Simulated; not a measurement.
Structure: AlGa3P4 as one 8-atom ordering (I-42m) on the zincblende lattice, at its r2SCAN minimum. The symmetry is I-42m (No. 121, tetragonal); conventional cell a = 5.459 Å, c = 10.918 Å, 20.33 Å³ an atom. Al has 4 P at 2.37 Å; P has 3 Ga at 2.36 Å and 1 Al at 2.37 Å; Ga has 4 P at 2.36 Å.

The questions ask for values computed with an electronic-structure code on this geometry. No spin polarisation. The prototype was imposed, so other structures may be more stable.

Given (6×6×6 mesh): The PBE gap is indirect, 1.62 eV (Γ to M–S (0.30 of the way from M)), below the direct gap of 1.66 eV at Γ.

(1) What does r2SCAN give for the gap (6×6×6 mesh)?

(2) How does the gap change from PBE to HSE06 (4×4×4)?

(3) Estimate the gap with PBE0 on 4×4×4.

Answers

(1) r2SCAN gives an indirect gap of 1.89 eV, from Γ to M–S (0.28 of the way from M); the least direct gap is 1.93 eV at Γ. The gap differs by +0.27 eV from PBE's.

(2) HSE06 gives an indirect gap of 2.28 eV, from Γ to M–S (0.28 of the way from M); the least direct gap is 2.30 eV at Γ. Least and direct gap differ so little that the kind isn't settled. A second conduction valley, at Γ, lies only 17 meV higher, so their order isn't settled. The gap differs by +0.66 eV from PBE's.

(3) PBE0 gives an indirect gap of 2.94 eV, from Γ to M–S (0.28 of the way from M); the least direct gap is 2.96 eV at Γ. Least and direct gap differ so little that the kind isn't settled. A second conduction valley, at Γ, lies only 19 meV higher, so their order isn't settled. The gap differs by +1.32 eV from PBE's.

Where an edge lies off the special points, it is a point of the mesh or the k point where a search put PBE's edge or least direct gap, reused for the other functionals, whose own edges may lie a little apart; PBE's own value is read along its path and can be a few hundredths of an eV high.

The meshes of the hybrids are coarse, so their gaps aren't converged to the digits shown.

Wall time of the runs with 8 atoms in the input: PBE band structure, 15 s on 2 threads; r2SCAN single point, 18 s on 2 threads; PBE relaxation, 42 s on 2 threads; PBE0 single point, 54 s on one NVIDIA H100 GPU, with 2 threads; r2SCAN relaxation, 55 s on 2 threads; HSE06 single point, 59 s on one NVIDIA H100 GPU, with 2 threads. They ran on 2 threads of AMD EPYC 7R13 (Zen 3), plus one NVIDIA H100 GPU for 2 of the runs. This isn't a like-for-like benchmark. The hosts were shared, and the program was a development build.
